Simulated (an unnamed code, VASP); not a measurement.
## Fe: VASP beside the unnamed code

The input INCAR:

```
ALGO = Normal
EDIFF = 1E-6
ENCUT = 520
ISIF = 2
ISMEAR = -1
LASPH = True
LCHARG = False
LREAL = False
LWAVE = False
NBANDS = 10
NELM = 100
PREC = Accurate
SIGMA = 0.1
```

File KPOINTS:

```
k-points
0
Gamma
  13 13 13
```

Contents of POSCAR:

```
Fe
1.0
   -1.3498227879      1.3498227879      1.3498227879
    1.3498227879     -1.3498227879      1.3498227879
    1.3498227879      1.3498227879     -1.3498227879
Fe
1
Direct
    0.0000000000      0.0000000000      0.0000000000
```

Input for the unnamed code:

```yaml
crystal:
  lattice:
    - [-1.3498227879, 1.3498227879, 1.3498227879]
    - [1.3498227879, -1.3498227879, 1.3498227879]
    - [1.3498227879, 1.3498227879, -1.3498227879]
  atoms:
    - { symbol: Fe, position: [0.0, 0.0, 0.0] }
hamiltonian:
  xc: lda
  pseudopotentials:
    kind: paw
    paw:
      Fe: "pseudopotentials/Fe.paw"
basis:
  ecutwfc: 420
  fft_grid_basis: typed
kpoints:
  mp_grid: { grid: [13, 13, 13], shift: [0, 0, 0] }
magnetization:
  spin_polarized: false
scf:
  occupations: { method: fermi_dirac, width: 0.1 }
  lower_state_search: "off"
output:
  stress: true
  write_density: true
  write_potential: true
  elf: true
  volumetric_format: npy
```

Alike in both runs: task single point; functional LDA; k mesh 13 × 13 × 13; occupations fermi-dirac, width 0.1 eV; no spin polarisation.

|  | VASP | unnamed code |
| --- | --- | --- |
| version | VASP 6.6.1 | unnamed code |
| potentials or method | VASP PAW LDA potentials, release 64 (Fe) | plane waves (420 eV) with PAW, scalar-relativistic |
| plane-wave cutoff (eV) | 520 | 420 |
| valence electrons in the cell | 8 | 16 |

VASP gave:

| Property | Result |
| --- | --- |
| pressure (GPa) | -0.1 |

**Question.** What did the unnamed code give for the same quantities?

**Answer.** Pressure (GPa): 0.1.

The two sets of potentials don't hold the same shells in valence. The unnamed code warned: «pseudo_functional_mismatch».

Caveats: the run has no spin polarisation. Spin polarisation is off, so any magnetic state and its effect on volume and gap are missing.

Run times:

- unnamed code: 0.61 s of wall time on 2 threads of an Arm Neoverse V2, started by `dft run input.yaml --threads 2 --pin off --max-ram 5120MiB --backend cpu --events-out ev --progress --plain --runs-dir out`.

Each run was timed once on a shared host, so it is rough. A run may also have computed things that aren't shown. The unnamed code was a development build.
